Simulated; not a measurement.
**Structure search for BaTlH5**

Theory: DFT PBE, scalar-relativistic, plane waves, PAW. All cells share a 420 eV cutoff and Γ-centred k meshes spaced at most about 0.3 Å⁻¹ (about 0.25 or finer for metals, 2π included). No spin polarisation.

Formation energies are uncorrected and refer to the elements' standard structures at the same level (H₂ as a molecule).

Temperature and zero-point effects are left out. Only the structures computed here compete, so a lower one can exist. Spin–orbit coupling, which can matter for Tl, is left out. Kohn–Sham gaps at this level usually fall short of measured ones. The missing spin–orbit coupling can work the other way here. With hydrogen, zero-point motion can shift formation energies by some tens of meV/atom.

Invented guesses were relaxed alike, and ends that match in structure were merged. ΔE counts from the first row. Coordination counts H atoms around Ba and Tl (those within 1.25 times the shortest such distance or 1.15 times the sum of covalent radii; a plus sign parts nearer from farther groups). The ends were matched against large subsets of the Crystallography Open Database and the Materials Project, so a missing match doesn't prove that a structure is unreported.

```tsv
#	reached from	type and space group	atoms	Å³/atom	coordination	ΔE (meV/atom)	gap on mesh (eV)	in databases
1	a relaxed cell, shaken at random and relaxed again	P2 (No. 3)	7	14.9	Ba 12, Tl 4	0	1.81	no match
2	YbIn5Co type (P4/mmm)	P4/mmm (No. 123)	7	13.7	Ba 4+8, Tl 8	252	0.00	no match
3	YbIn5Ir type (P4/mmm)	P4/mmm (No. 123)	7	15.0	Ba 8, Tl 8+4	518	0.00	no match
```

The lowest: Space group P2 (No. 3), monoclinic, a = 4.012 Å, b = 4.082 Å, c = 6.607 Å, β = 104.8°. Around Ba lie 12 H at 2.80–2.92 Å and 2 Tl at 3.59 Å; around Tl lie 4 H at 1.80–1.86 Å, 4 H at 3.22–3.31 Å, 2 H at 3.43 Å, 4 H at 3.59–3.61 Å and 2 Ba at 3.59 Å; H on a site of symmetry 1 is surrounded by 1 Tl at 1.80 Å, 7 H at 2.77–2.96 Å and 2 Ba at 2.87–2.92 Å; H on a second site of symmetry 1 has 1 Tl at 1.86 Å, 7 H at 2.77–2.98 Å and 2 Ba at 2.80–2.81 Å; H on a site of symmetry 2 has 4 Ba at 2.82–2.90 Å and 8 H at 2.82–2.91 Å. Its energy over the elements is +0.074 eV/atom. The separate elements lie lower, so it is unstable against them. An observed structure of this formula, if there is one, may be missing.

```xyz
7
Lattice="4.0121 0.0000 0.0000 0.0000 4.0825 0.0000 -1.6915 0.0000 6.3867" Properties=species:S:1:pos:R:3 pbc="T T T"
Ba    2.0061    0.1703    0.0000
Tl   -0.8457    3.0863    3.1934
H     0.2702    2.2479    4.3284
H     2.0505    2.2479    2.0583
H    -0.0095    0.1269    1.9627
H     0.0000    2.1519    0.0000
H     2.3302    0.1269    4.4240
```

The second: Space group P4/mmm (No. 123), tetragonal, a = 3.699 Å, c = 6.990 Å. Around Ba lie 4 H at 2.62 Å, 8 H at 2.89 Å and 2 Tl at 3.50 Å; Tl has 8 H at 2.25 Å and 2 Ba at 3.50 Å; H on a site of symmetry 4/mmm has 4 Ba at 2.62 Å and 8 H at 2.89 Å; H on a site of symmetry 2mm has 2 Tl at 2.25 Å, 5 H at 2.55–2.62 Å, 2 Ba at 2.89 Å and 2 H at 2.89 Å. Counting H atoms around Ba and Tl, the first has Ba 12, Tl 4 and the second has Ba 4+8, Tl 8. Shaken at random and relaxed again, row 3 falls into row 1, 0.52 eV/atom lower, so it is a saddle point or a shallow minimum. Cells without such a test can be saddle points. Some structure types and database cells were kept out of the candidates from the start, so a known form may be missing.
